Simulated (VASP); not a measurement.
TiBr3:

```
Ti Br
1.0
     3.30886    1.91037    3.75602
    -3.30886    1.91037    3.75602
     0.00000   -3.82074    3.75602
Ti Br
1 3
Direct
  0.50000 0.50000 0.50000
  0.33122 0.33122 0.33122
  0.66878 0.66878 0.66878
  0.00000 0.00000 0.00000
```

The cell was built by a generator and needn't be a form met in nature.

| Quantity | Value |
| --- | --- |
| Program | VASP 6.6.1 |
| Task | relaxation of cell and atoms |
| Functional | PBE |
| Potentials or basis | VASP PAW PBE potentials, release 64 (Ti_sv, Br) |
| Cutoff | 520 eV |
| k mesh | 3 × 3 × 3 |
| Occupations | gaussian, width 0.15 eV |
| Spin | no spin polarisation |

At the start: pressure 21.0 GPa; volume 35.61 Å³/atom.

Task: Where does the relaxation end?

Result: Over 19 steps the energy falls by 1246.3 meV/atom and the volume is 33.39 Å³/atom (-6.2 %); space group R-3m (No. 166, to 0.05 Å).

The path:
| step | energy change (eV) | largest force (eV/Å) | pressure (GPa) | volume (Å³) |
| --- | --- | --- | --- | --- |
| 1 | 0.0000 | 15.0630 | 21.04 | 142.45 |
| 2 | 5.0592 | 0.2081 | -1.91 | 236.96 |
| 3 | 0.9194 | 0.3102 | -4.13 | 229.92 |
| 4 | 0.6985 | 0.1656 | -4.39 | 223.60 |
| 5 | -1.8627 | 1.3994 | -5.41 | 183.37 |
| 6 | -4.2947 | 1.7436 | -4.47 | 163.00 |
| 7 | -4.9278 | 0.0050 | -0.79 | 152.75 |
| 8 | -4.9333 | 0.1777 | -0.49 | 152.14 |
| 9 | -4.9344 | 0.1157 | -0.62 | 152.34 |
| 10 | -4.9446 | 0.1441 | -0.49 | 149.85 |
| 11 | -4.9653 | 0.2279 | -0.04 | 142.55 |
| 12 | -4.9480 | 0.4787 | 1.28 | 128.62 |
| 13 | -4.9689 | 0.3101 | 0.24 | 138.53 |
| 14 | -4.9725 | 0.0245 | -0.27 | 137.36 |
| 15 | -4.9731 | 0.0961 | -0.07 | 137.68 |
| 16 | -4.9764 | 0.0811 | -0.13 | 136.99 |
| 17 | -4.9834 | 0.0184 | -0.09 | 134.90 |
| 18 | -4.9794 | 0.0972 | 0.10 | 130.76 |
| 19 | -4.9852 | 0.0028 | 0.02 | 133.55 |

Final structure:
```cif
data_structure
_symmetry_space_group_name_H-M 'P 1'
_symmetry_Int_Tables_number 1
_cell_length_a 5.3206
_cell_length_b 5.3206
_cell_length_c 5.3206
_cell_angle_alpha 72.647
_cell_angle_beta 72.647
_cell_angle_gamma 72.647
_cell_volume 133.55
loop_
_atom_site_label
_atom_site_type_symbol
_atom_site_fract_x
_atom_site_fract_y
_atom_site_fract_z
_atom_site_occupancy
Ti1 Ti 0.50000 0.50000 0.50000 1
Br1 Br 0.29771 0.29771 0.29771 1
Br2 Br 0.70229 0.70229 0.70229 1
Br3 Br 0.00000 0.00000 0.00000 1
```

Caveat: the k mesh is coarse (spacing up to 0.41 Å⁻¹), so the values aren't converged; an odd number of electrons without spin polarisation forces a metal; a magnetic or distorted state may lie lower.

Cost: the PBE cell relaxation behind this (4 atoms in its input) needed 4.1 min of wall time on one MPI rank of Intel Xeon 6975P-C (Granite Rapids). Launch command: `mpirun -np 1 vasp_std > vasp.out`. The host was shared with other jobs.
